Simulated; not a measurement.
**RbYbO2 (NaFeO2 type): zero-pressure volume and bulk modulus with LDA**

An exercise on one series of results from a longer session: the logs are not shown, and one member is left open.

Computed with an electronic-structure code (DFT LDA with U = 6 eV on Yb 4f, scalar-relativistic, plane waves, PAW, unless a step's input says otherwise).

3 further runs of the same task are left out: 1 that didn't finish, 2 set aside as unsound or not needed.

## The starting structure

The structure is trigonal, space group R-3m (No. 166). The conventional cell has a = 3.413 Å, b = 3.413 Å, c = 19.202 Å, α = 90.00°, β = 90.00°, γ = 120.00°. Rb (site symmetry -3m) is surrounded by 6 O at 2.86 Å. Around Yb (site symmetry -3m) lie 6 O at 2.27 Å. Around O (site symmetry 3m) lie 3 Yb at 2.27 Å and 3 Rb at 2.86 Å.

Coordinates:

```
Rb Yb O
1.0
     1.70670    0.98536    6.40058
    -1.70670    0.98536    6.40058
     0.00000   -1.97072    6.40058
Rb Yb O
1 1 2
Direct
  0.50000 0.50000 0.50000
  0.00000 0.00000 0.00000
  0.27461 0.27461 0.27461
  0.72539 0.72539 0.72539
```

At PBE+U (U_eff = 6 eV on Yb 4f), an earlier run found 3.88 GPa for this cell of 16.146 Å³/atom (8×8×8 mesh), mesh gap 2.10 eV, moments in the atoms' spheres Yb 0.96 μB. The cell is compressed at this level.

The first run:

File input.yaml:

```yaml
crystal:
  lattice:
    - [1.7066964437, 0.9853616512, 6.400576013]
    - [-1.7066964437, 0.9853616512, 6.400576013]
    - [0.0, -1.9707233023, 6.400576013]
  atoms:
    - { symbol: Rb, position: [0.5, 0.5, 0.5] }
    - { symbol: Yb, position: [0.0, 0.0, 0.0], spin: 1.05 }
    - { symbol: O, position: [0.2746073659, 0.2746073659, 0.2746073659] }
    - { symbol: O, position: [0.7253926341, 0.7253926341, 0.7253926341] }
basis:
  ecutwfc: 420
  ecutrho_ratio: 4
kpoints:
  mp_grid: { grid: [8, 8, 8] }
hamiltonian:
  xc: lda
  hubbard: { sites: [{ species: Yb, l: f, u_eff: 6.0 }] }
scf:
  occupations: { method: gaussian, width: 0.05 }
  lower_state_search: "off"
output:
  forces: true
  stress: true
  eigenvalues: true
  populations: true
magnetization:
  spin_polarized: true
relax:
  f_tol: 0.02
  max_steps: 40
  cell: { stress_tol: 0.2, fix: [volume] }
checkpoint:
  read: start.run
  write: ck
  compress: false
  write_wavefunctions: false
  write_every: 100000
```

start.run holds the state of a PBE+U run on this cell.

Run with:

```sh
$ dft run input.yaml --threads 4 --pin off --max-ram 6144MiB --backend cpu --events-out ev --progress --plain --runs-dir out
```

Steps of the session up to this table: At the given cell; Stepping to 15.725 Å³/atom; Stepping to 15.476 Å³/atom; Volume × 0.98 of the new zero; Volume × 1.02 of the new zero; Volume × 0.96 of the new zero; Volume × 1.04 of the new zero.

One of the session's tables, all rows but one given; the rest of the session is left out.

It belongs to the step «Energy and pressure against volume». 

| volume (Å³/atom) | energy (meV/atom) | pressure (GPa) |
| --- | --- | --- |
| 14.857 | 8.56 | 4.62 |
| 15.166 | ? | ? |
| 15.476 | 0.00 | 0.01 |
| 15.785 | 1.86 | -1.92 |
| 16.095 | 7.24 | -3.64 |

Estimate the missing values for volume (Å³/atom) = 15.166.

Worked estimate for «energy (meV/atom)». A straight line through the neighbours (14.857, 8.56) and (15.476, 0.00) gives 8.56 + (0.00 − 8.56) × (15.166 − 14.857) / (15.476 − 14.857) = 4.29; a parabola fitted to 3 rows on both sides gives 2.24.

As computed: energy (meV/atom): 2.05; pressure (GPa): 2.18. In «energy (meV/atom)» the line misses by +2.24 and the parabola by +0.19.

Wall times with 4 atoms in the input, where recorded: LDA+U fixed-volume relaxation (7 runs), 23 to 32 s each; PBE+U fixed-volume relaxation, 32 s. They ran on 4 threads of Arm Neoverse V1. This isn't a like-for-like benchmark. The hosts were shared, and the program was a development build.
